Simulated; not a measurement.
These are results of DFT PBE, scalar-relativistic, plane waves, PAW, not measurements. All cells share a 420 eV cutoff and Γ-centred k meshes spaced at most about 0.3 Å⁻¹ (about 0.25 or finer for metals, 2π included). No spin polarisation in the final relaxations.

These are static total energies at zero pressure.

Compare these two cells of Cd3TeS2, each relaxed at this level.

A.

```yaml
crystal:
  lattice:
    - [7.01409, 0.00000, 0.00000]
    - [-3.50705, 6.07438, 0.00000]
    - [0.00000, 0.00000, 3.54836]
  atoms:
    - { symbol: Cd, position: [0.50000, 0.00000, 0.00000] }
    - { symbol: Cd, position: [0.00000, 0.50000, 0.00000] }
    - { symbol: Cd, position: [0.50000, 0.50000, 0.00000] }
    - { symbol: Te, position: [0.00000, 0.00000, 0.50000] }
    - { symbol: S, position: [0.33333, 0.66667, 0.50000] }
    - { symbol: S, position: [0.66667, 0.33333, 0.50000] }
```

B.

```yaml
crystal:
  lattice:
    - [4.87425, 0.00000, 0.00000]
    - [-2.43713, 4.22122, 0.00000]
    - [0.00000, 0.00000, 9.27955]
  atoms:
    - { symbol: Cd, position: [0.33333, 0.66667, 0.50000] }
    - { symbol: Cd, position: [0.66667, 0.33333, 0.00000] }
    - { symbol: Cd, position: [0.66667, 0.33333, 0.50000] }
    - { symbol: Te, position: [0.33333, 0.66667, 0.00000] }
    - { symbol: S, position: [0.00000, 0.00000, 0.38228] }
    - { symbol: S, position: [0.00000, 0.00000, 0.61772] }
```

Question: Which is lower in energy, and by how much?

Answer: A is lower, by 171 meV/atom. A has space group P6/mmm (No. 191), 25.2 Å³/atom and no gap on its mesh; B has space group P-6m2 (No. 187), 31.8 Å³/atom and no gap. Counting S or Te atoms around Cd (for each partner element, those within 1.25 times its shortest distance or 1.15 times the sum of covalent radii, where it is the nearest in units of that sum or under 1.3; the shortest distance is added where it exceeds 1.18 times the sum of covalent radii; a slash parts the counts of unlike sites), A has Cd 4 and B has Cd 3/6 from 3.0 Å. B holds S–S pairs (shortest 2.18 Å); in A the shortest S–S distance is 3.55 Å. In A, Cd has 4 S at 2.69 Å, 6 Cd at 3.51–3.55 Å and 4 Te at 3.93 Å; around Te lie 2 Te at 3.55 Å, 12 Cd at 3.93 Å and 6 S at 4.05 Å; around S lie 6 Cd at 2.69 Å, 2 S at 3.55 Å, 3 S at 4.05 Å and 3 Te at 4.05 Å. In B, Cd on its first site is surrounded by 3 Cd at 2.81 Å and 6 S at 3.02 Å; around Te lie 3 Cd at 2.81 Å; S is surrounded by 1 S at 2.18 Å and 6 Cd at 3.02 Å; 2 more sites not described. Both come from invented guesses. A third cell relaxed alike, in P-3m1, lies 0.31 eV/atom below the lower of the two.

Weakly bound directions are ill-defined at this level, which has no dispersion term (P-6m2), and this can change margins and order among such cells. Spin–orbit coupling, which can matter for Te, is left out. Cells relaxed within their symmetry can be saddle points.

Cost: 3 of the runs behind this (PBE cell relaxation; inputs of 6 atoms) took 3.1 to 5.8 min of wall time each, on one thread of AMD EPYC (Zen 3). Launch command: `dft run input.yaml --threads 1 --pin off --max-ram 2560MiB --backend cpu --events-out ev --progress --plain --runs-dir out`. The hosts were shared, and the program was a development build.
